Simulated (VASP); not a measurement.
# VN in VASP: a series of runs

One slab, VN, is run at these levels: PBE; tasks: relaxation of the atoms.

All numbers are computed with VASP 6.6.1; they aren't measurements. Logs are shortened: lines on timing, memory, paths and dates and some standing lists are left out, and cuts for length are marked.

### 1 Starting point

The cell holds a slab with vacuum, 8 atoms: a = 2.912 Å, b = 2.912 Å, c = 11.178 Å, α = 90.00°, β = 90.00°, γ = 90.00°.

The cell was built by a generator and needn't be a form met in nature.

### 2 Relaxation of the atoms, PBE

INCAR

```
PREC = Accurate ; ENCUT = 520
EDIFF = 1E-7 ; ISMEAR = 1
SIGMA = 0.1 ; LREAL = F
LASPH = T ; NELM = 120
ALGO = Fast ; ISIF = 2
LWAVE = F ; LCHARG = F
LDIPOL = T ; IDIPOL = 3
DIPOL = 0.5 0.5 0.500 ; GGA = PE
IBRION = 2 ; NSW = 90
EDIFFG = -0.01 ; KPAR = 2
```

KPOINTS

```
regular mesh
0
Gamma
  13 13 1
```

POSCAR

```
VN
1.0
    2.9124880100      0.0000000000      0.0000000000
    0.0000000000      2.9124880100      0.0000000000
    0.0000000000      0.0000000000     11.1783200000
V N
4 4
Direct
    0.0000000000      0.0000000000      0.2236472000
    0.5000000000      0.5000000000      0.4078824000
    0.0000000000      0.0000000000      0.5921176000
    0.5000000000      0.5000000000      0.7763528000
    0.5000000000      0.5000000000      0.2236472000
    0.0000000000      0.0000000000      0.4078824000
    0.5000000000      0.5000000000      0.5921176000
    0.0000000000      0.0000000000      0.7763528000
```

Potentials or basis: VASP PAW PBE potentials, release 64 (V_sv, N).

Launch:

```console
cat potpaw_PBE.64/V_sv/POTCAR potpaw_PBE.64/N/POTCAR > POTCAR
mpirun -np 2 vasp_std > vasp.out
```

OUTCAR:

```text
PREC = Accurate
   ENCUT = 520
   EDIFF = 1E-7
   ISMEAR = 1
   LREAL = F
   LASPH = T
   NELM = 120
   ISIF = 2
   GGA = PE
   IBRION = 2
   NSW = 90
   EDIFFG = -0.01

 ion  position               nearest neighbor table
   1  0.000  0.000  0.224-   6 2.06   5 2.06   5 2.06   5 2.06   5 2.06   2 2.91   2 2.91   2 2.91
                             2 2.91
   2  0.500  0.500  0.408-   5 2.06   7 2.06   6 2.06   6 2.06   6 2.06   6 2.06   1 2.91   1 2.91
                             1 2.91   1 2.91   3 2.91   3 2.91   3 2.91   3 2.91
   3  0.000  0.000  0.592-   8 2.06   6 2.06   7 2.06   7 2.06   7 2.06   7 2.06   4 2.91   4 2.91
                             4 2.91   4 2.91   2 2.91   2 2.91   2 2.91   2 2.91
   4  0.500  0.500  0.776-   7 2.06   8 2.06   8 2.06   8 2.06   8 2.06   3 2.91   3 2.91   3 2.91
                             3 2.91
   5  0.500  0.500  0.224-   2 2.06   1 2.06   1 2.06   1 2.06   1 2.06
   6  0.000  0.000  0.408-   1 2.06   3 2.06   2 2.06   2 2.06   2 2.06   2 2.06
   7  0.500  0.500  0.592-   4 2.06   2 2.06   3 2.06   3 2.06   3 2.06   3 2.06
   8  0.000  0.000  0.776-   3 2.06   4 2.06   4 2.06   4 2.06   4 2.06

  LATTYP: Found a simple tetragonal cell.
 ALAT       =     2.9124880100
 C/A-ratio  =     3.8380655857

  Lattice vectors:

 A1 = (   2.9124880100,   0.0000000000,   0.0000000000)
 A2 = (   0.0000000000,   2.9124880100,   0.0000000000)
 A3 = (   0.0000000000,   0.0000000000,  11.1783200000)

Analysis of symmetry for initial positions (statically):
=====================================================================
 Subroutine PRICEL returns:
 Original cell was already a primitive cell.

 Routine SETGRP: Setting up the symmetry group for a
 simple tetragonal supercell.

 Subroutine GETGRP returns: Found 16 space group operations
 (whereof  8 operations were pure point group operations)
 out of a pool of 16 trial point group operations.

The static configuration has the point symmetry C_4v.
 The point group associated with its full space group is D_4h.

Analysis of symmetry for dynamics (positions and initial velocities):
=====================================================================
 Subroutine PRICEL returns:
 Original cell was already a primitive cell.

 Routine SETGRP: Setting up the symmetry group for a
 simple tetragonal supercell.

 Subroutine GETGRP returns: Found 16 space group operations
 (whereof  8 operations were pure point group operations)
 out of a pool of 16 trial point group operations.

The dynamic configuration has the point symmetry C_4v.
 The point group associated with its full space group is D_4h.

 Subroutine INISYM returns: Found 16 space group operations
 (whereof  8 operations are pure point group operations),
 and found     1 'primitive' translations

----------------------------------------------------------------------------------------

                                     Primitive cell

  volume of cell :      94.8211

  direct lattice vectors                    reciprocal lattice vectors
     2.912488010  0.000000000  0.000000000     0.343349053  0.000000000  0.000000000
     0.000000000  2.912488010  0.000000000     0.000000000  0.343349053  0.000000000
     0.000000000  0.000000000 11.178320000     0.000000000  0.000000000  0.089458881

  length of vectors
     2.912488010  2.912488010 11.178320000     0.343349053  0.343349053  0.089458881

  position of ions in fractional coordinates (direct lattice)
     0.000000000  0.000000000  0.223647200
     0.500000000  0.500000000  0.407882400
     0.000000000  0.000000000  0.592117600
     0.500000000  0.500000000  0.776352800
     0.500000000  0.500000000  0.223647200
     0.000000000  0.000000000  0.407882400
     0.500000000  0.500000000  0.592117600
     0.000000000  0.000000000  0.776352800

  ion indices of the primitive-cell ions
   primitive index   ion index
                 1           1
                 2           2
                 3           3
                 4           4
                 5           5
                 6           6
                 7           7
[... 63 lines left out ...]
 SYSTEM =  unknown system
   PREC   = accura    normal or accurate (medium, high low for compatibility)
   ISTART =      0    job   : 0-new  1-cont  2-samecut
   ICHARG =      2    charge: 1-file 2-atom 10-const
   ISPIN  =      1    spin polarized calculation?
   LNONCOLLINEAR =      F non collinear calculations
   LSORBIT =      F    spin-orbit coupling
   LASPH  =      T    aspherical Exc in radial PAW
   ENCUT  =  520.0 eV  38.22 Ry    6.18 a.u.   5.42  5.42 20.78*2*pi/ulx,y,z
   NELM   =    120;   NELMIN=  2; NELMDL= -5     # of ELM steps
   EDIFF  = 0.1E-06   stopping-criterion for ELM
   LREAL  =      F    real-space projection
   EDIFFG = -.1E-01   stopping-criterion for IOM
   NSW    =     90    number of steps for IOM
   IBRION =      2    ionic relax: 0-MD 1-quasi-New 2-CG
   NFREE  =      1    steps in history (QN), initial steepest desc. (CG)
   ISIF   =      2    stress and relaxation
   ISYM   =      2    0-nonsym 1-usesym 2-fastsym
   POTIM  = 0.5000    time-step for ionic-motion
   TEBEG  =    0.0;   TEEND  =   0.0 temperature during run
   PSTRESS=    0.0 pullay stress
   NELECT =      72.0000    total number of electrons
   NUPDOWN=      -1.0000    fix difference up-down
   EMIN   =  10.00;   EMAX   =-10.00  energy-range for DOS
   EFERMI =   0.00;   METHOD = LEGACY
   ISMEAR =     1;   SIGMA  =   0.10  broadening in eV -4-tet -1-fermi 0-gaus
   EFERMI_NEDOS =   21; number of points for ismear=-14 and -15
   IALGO  =     68    algorithm
   IMIX   =      4    mixing-type and parameters
     AMIX     =   0.40;   BMIX     =  1.00
     AMIX_MAG =   1.60;   BMIX_MAG =  1.00
  volume/ion in A,a.u.               =      11.85        79.99
  Fermi-wavevector in a.u.,A,eV,Ry     =   1.493542  2.822385 30.350069  2.230667
  Thomas-Fermi vector in A             =   2.605929
   LORBIT       =      0    0 simple, 1 ext, 2 COOP (PROOUT), +10 PAW based schemes
   GGA     = PE    functional components
   LHFCALC =     F    Hartree Fock is set to
   AEXX    =    0.0000 exact exchange contribution
   IVDW    =     0    specifies the selected vdW correction
   LEPSILON=     F    determine dielectric tensor
   LRPA    =     F    only Hartree local field effects (RPA)
 conjugate gradient relaxation of ions
 non-spin polarized calculation
 RMM-DIIS sequential band-by-band and
 Methfessel and Paxton  Order N= 1 SIGMA  =   0.10
  energy-cutoff  :      520.00
  volume of cell :       94.82
 maximum number of plane-waves:      2579
 NGX is ok and might be reduce to    24
   NGX = 11   NGY = 11   NGZ = 41

--------------------------------------- Ionic step        1  -------------------------------------------

 number of electron      72.0000016 magnetization

 Free energy of the ion-electron system (eV)
  ---------------------------------------------------
  ext. energy  EPLUGINS =         0.00000000
  ---------------------------------------------------
  free energy    TOTEN  =       -75.92115254 eV

  energy without entropy =      -75.91679431  energy(sigma->0) =      -75.91969980

------------------------ aborting loop because EDIFF is reached ----------------------------------------

  FORCE on cell =-STRESS in cart. coord.  units (eV):
  Direction    XX          YY          ZZ          XY          YZ          ZX
  --------------------------------------------------------------------------------------
  -------------------------------------------------------------------------------------
  Total       -6.3747411     -6.3747411     -3.3459648      0.0000000      0.0000000      0.0000000
  in kB     -107.7130452   -107.7130452    -56.5362655      0.0000000      0.0000000      0.0000000
  external PRESSURE =     -90.6541186 kB  Pullay stress =       0.0000000 kB
[... 107 lines left out ...]
  FREE ENERGIE OF THE ION-ELECTRON SYSTEM (eV)
  ---------------------------------------------------
  free  energy   TOTEN  =       -76.4156051635 eV

  energy  without entropy=      -76.4149393615  energy(sigma->0) =      -76.41538323

[... ionic steps 4 to 9 ...]

--------------------------------------- Ionic step       10  -------------------------------------------

 number of electron      72.0000014 magnetization

 dipolmoment           0.000000      0.000000     -0.000000 electrons x Angstroem

------------------------ aborting loop because EDIFF is reached ----------------------------------------

  FORCE on cell =-STRESS in cart. coord.  units (eV):
  Direction    XX          YY          ZZ          XY          YZ          ZX
  --------------------------------------------------------------------------------------
  -------------------------------------------------------------------------------------
  Total       -7.6640923     -7.6640923      0.6058858      0.0000000      0.0000000     -0.0000000
  in kB     -129.4990182   -129.4990182     10.2375623      0.0000000      0.0000000     -0.0000000
  external PRESSURE =     -82.9201580 kB  Pullay stress =       0.0000000 kB
[... 71 lines left out ...]
--------------------------------------- Ionic step       12  -------------------------------------------

 number of electron      72.0000018 magnetization

 dipolmoment           0.000000      0.000000      0.000000 electrons x Angstroem

 Free energy of the ion-electron system (eV)
  ---------------------------------------------------
  ext. energy  EPLUGINS =         0.00000000
  ---------------------------------------------------
  free energy    TOTEN  =       -76.51059948 eV

  energy without entropy =      -76.51392750  energy(sigma->0) =      -76.51170882

 E-fermi :   7.6621     XC(G=0): -11.0710

 val. band max:        7.6506923896   @ k =   0.3077   0.0000   0.0000
 cond. band min:       7.6837328221   @ k =   0.2308   0.1538   0.0000
 fundamental gap:      0.0330404324
 Fermi energy:         7.6620714172

 k-point     1 :       0.0000    0.0000    0.0000
  band No.  band energies     occupation
      1     -57.5936      2.00000
      2     -57.5779      2.00000
      3     -57.5004      2.00000
      4     -57.4881      2.00000
      5     -31.5332      2.00000
      6     -31.4712      2.00000
[... 1093 lines left out ...]
     42       8.9820     -0.00000
     43       9.0675     -0.00000

 [... further k-points ...]

------------------------ aborting loop because EDIFF is reached ----------------------------------------

 vacuum level on the upper side and lower side of the slab       (xc-potential included)        -2.327        -2.327

  FORCE on cell =-STRESS in cart. coord.  units (eV):
  Direction    XX          YY          ZZ          XY          YZ          ZX
  --------------------------------------------------------------------------------------
  -------------------------------------------------------------------------------------
  Total       -7.8783209     -7.8783209     -0.0711310      0.0000000      0.0000000     -0.0000000
  in kB     -133.1188076   -133.1188076     -1.2018904      0.0000000      0.0000000     -0.0000000
  external PRESSURE =     -89.1465019 kB  Pullay stress =       0.0000000 kB
[... 23 lines left out ...]
  FREE ENERGIE OF THE ION-ELECTRON SYSTEM (eV)
  ---------------------------------------------------
  free  energy   TOTEN  =       -76.5105994830 eV

  energy  without entropy=      -76.5139275023  energy(sigma->0) =      -76.51170882

 reached required accuracy - stopping structural energy minimisation

 vacuum level on the upper side and lower side of the slab         9.154         9.154
```

Wall time 9 min (2 MPI ranks of Intel Xeon Platinum 8488C (Sapphire Rapids), shared host); peak memory 0.25 GiB.

What came out:

```
Free energy                  : -76.5106 eV
Energy gained by relaxing    : 73.7 meV/atom
Ionic steps                  : 12
Largest force after relaxing : 0.005 eV/Å
Band gap on the k mesh       : none (metal or under the smearing width)
```

Forces in eV/Å, atoms in the order of the input:
```
V    0.000  0.000  0.005
V    0.000  0.000  0.003
V    0.000  0.000 -0.003
V    0.000  0.000 -0.005
N    0.000  0.000 -0.001
N    0.000  0.000 -0.002
N    0.000  0.000  0.002
N    0.000  0.000  0.001
```

The path:
| step | energy change (eV) | largest force (eV/Å) | pressure (GPa) |
| --- | --- | --- | --- |
| 1 | 0.0000 | 2.1910 | -9.07 |
| 2 | -0.4874 | 0.5869 | -6.89 |
| 3 | -0.4945 | 0.7849 | -6.40 |
| 4 | -0.5609 | 0.4405 | -7.15 |
| 5 | -0.5823 | 0.2504 | -7.91 |
| 6 | -0.5824 | 0.2355 | -7.85 |
| 7 | -0.5860 | 0.1402 | -8.33 |
| 8 | -0.5863 | 0.1044 | -8.22 |
| 9 | -0.5880 | 0.0643 | -8.27 |
| 10 | -0.5883 | 0.0759 | -8.29 |
| 11 | -0.5891 | 0.0418 | -8.58 |
| 12 | -0.5894 | 0.0046 | -8.91 |

Final structure:
```xyz
8
Lattice="2.9125 0.0000 0.0000 0.0000 2.9125 0.0000 0.0000 0.0000 11.1783" Properties=species:S:1:pos:R:3 pbc="T T T"
V     0.0000    0.0000    2.6241
V     1.4562    1.4562    4.4681
V     0.0000    0.0000    6.7103
V     1.4562    1.4562    8.5543
N     1.4562    1.4562    2.3635
N     0.0000    0.0000    4.5598
N     1.4562    1.4562    6.6186
N     0.0000    0.0000    8.8148
```

Caveat: the run has no spin polarisation.

### 3 Relaxation of the atoms, PBE

INCAR

```
SYSTEM = VN
PREC = Accurate
ENCUT = 520
EDIFF = 1E-6
ISMEAR = 1
SIGMA = 0.1
LREAL = .False.
LASPH = .True.
NELM = 120
ALGO = Normal
ISIF = 2
LWAVE = .False.
LCHARG = .False.
LDIPOL = .True.
IDIPOL = 3
DIPOL = 0.5 0.5 0.500
GGA = PE
IBRION = 2
NSW = 90
EDIFFG = -0.01
KPAR = 2
```

KPOINTS

```
regular mesh
0
Gamma
  13 13 1
  0 0 0
```

POSCAR is that of step 2.

Potentials or basis: VASP PAW PBE potentials, release 64 (V_sv, N).

Launch:

```console
cat potpaw_PBE.64/V_sv/POTCAR potpaw_PBE.64/N/POTCAR > POTCAR
mpirun -np 2 vasp_std > vasp.out
```

Wall time 4 min (2 MPI ranks of Intel Xeon 6975P-C (Granite Rapids), shared host); peak memory 0.25 GiB.

The run converged. Its results:

| Property | Result |
| --- | --- |
| Free energy | -76.5106 eV |
| Energy gained by relaxing | 73.7 meV/atom |
| Ionic steps | 12 |
| Largest force after relaxing | 0.007 eV/Å |
| Band gap on the k mesh | none (metal or under the smearing width) |

Forces in eV/Å, atoms in the order of the input:
```
V    0.000  0.000 -0.005
V    0.000  0.000 -0.007
V    0.000  0.000  0.007
V    0.000  0.000  0.005
N    0.000  0.000 -0.002
N    0.000  0.000 -0.002
N    0.000  0.000  0.002
N    0.000  0.000  0.002
```

Step by step:
```tsv
step	energy change (eV)	largest force (eV/Å)	pressure (GPa)
1	0.0000	2.1912	-9.05
2	-0.4873	0.5865	-6.89
3	-0.4944	0.7828	-6.40
4	-0.5608	0.4416	-7.16
5	-0.5823	0.2511	-7.93
6	-0.5824	0.2348	-7.87
7	-0.5860	0.1396	-8.33
8	-0.5864	0.1049	-8.24
9	-0.5880	0.0637	-8.27
10	-0.5883	0.0738	-8.29
11	-0.5891	0.0397	-8.53
12	-0.5894	0.0071	-8.82
```

Final structure:
```
CELL_PARAMETERS angstrom
2.91249 0.00000 0.00000
0.00000 2.91249 0.00000
0.00000 0.00000 11.17832
ATOMIC_POSITIONS crystal
V 0.00000 0.00000 0.23491
V 0.50000 0.50000 0.39988
V 0.00000 0.00000 0.60012
V 0.50000 0.50000 0.76509
N 0.50000 0.50000 0.21159
N 0.00000 0.00000 0.40799
N 0.50000 0.50000 0.59201
N 0.00000 0.00000 0.78841
```

Levels at points of the mesh, in eV from the Fermi level:
| k point | band 32 | band 33 | band 34 | band 35 | band 36 | band 37 | band 38 | band 39 | band 40 | band 41 |
| --- | --- | --- | --- | --- | --- | --- | --- | --- | --- | --- |
| (0.00, 0.00, 0.00) | -2.36 | -2.26 | -2.26 | -1.84 | -1.44 | -1.01 | -1.01 | -0.31 | -0.31 | -0.13 |

Caveat: the run has no spin polarisation. With open d or f shells a metallic result of PBE can be an artefact of self-interaction; +U or a hybrid may open a gap.
